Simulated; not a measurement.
Method: DFT PBE, scalar-relativistic, plane waves, PAW. Settings: cutoff 420 eV, Γ-centred meshes spaced at most about 0.3 Å⁻¹, and about 0.25 Å⁻¹ or finer for metals (2π included), Gaussian smearing. No spin polarisation.

Temperature and zero-point effects are left out.

Task: Order these relaxed structures of Sn₅Ge₂Se by energy, lowest first, with the energy over the lowest of them.
A.

Space group Immm (No. 71). a = 3.747 Å, b = 7.749 Å, c = 14.277 Å, α = 90.00°, β = 90.00°, γ = 90.00°
```
atom  site  symmetry       x       y       z
  Sn    2d       mmm  0.0000  0.5000  0.0000
  Sn    8l       m.. 0.5000  0.2395  0.8732
  Ge    4j       mm2  0.5000  0.0000  0.7168
  Se    2a       mmm  0.0000  0.0000  0.0000
```

B.

Space group R-3m:H (No. 166). a = 4.167 Å, b = 4.167 Å, c = 42.197 Å, α = 90.00°, β = 90.00°, γ = 120.00°
```tsv
atom	site	symmetry	x	y	z
Sn	6c	3m	0.6667	0.3333	0.7097
Sn	6c	3m	0.3333	0.6667	0.7844
Sn	3b	-3m	0.6667	0.3333	0.8333
Ge	6c	3m	0.0000	0.0000	0.7505
Se	3a	-3m	0.0000	0.0000	0.0000
```

C.

Space group Imm2 (No. 44). a = 5.937 Å, b = 11.973 Å, c = 5.923 Å, α = 90.00°, β = 90.00°, γ = 90.00°
| atom | site | symmetry | x | y | z |
| --- | --- | --- | --- | --- | --- |
| Sn | 2b | mm2 | 0.5000 | 0.0000 | 0.8089 |
| Sn | 4d | m.. | 0.5000 | 0.7572 | 0.3095 |
| Sn | 2a | mm2 | 0.0000 | 0.0000 | 0.3015 |
| Sn | 2a | mm2 | 0.0000 | 0.0000 | 0.8008 |
| Ge | 4d | m.. | 0.0000 | 0.7502 | 0.3083 |
| Se | 2b | mm2 | 0.5000 | 0.0000 | 0.3027 |

Result: B (0 meV/atom), C (20 meV/atom), A (87 meV/atom). Counting Ge or Se atoms around Sn (for each partner element, those within 1.25 times its shortest distance or 1.15 times the sum of covalent radii, where it is the nearest in units of that sum or under 1.3; the shortest distance is added where it exceeds 1.18 times the sum of covalent radii; a slash parts the counts of unlike sites): B has Sn 3/6/6 from 4.2 Å; C has Sn 4/5/8 from 4.2 Å; A has Sn 2 from 3.1 Å/5. Origin: A and B, invented; C, invented, then shaken at random and relaxed again.

The k mesh leaves some 4 meV/atom of noise in the energy of each metallic cell. Cells relaxed within their symmetry can be saddle points. Some candidate types were left out of the draw beforehand, so a known form may be missing.
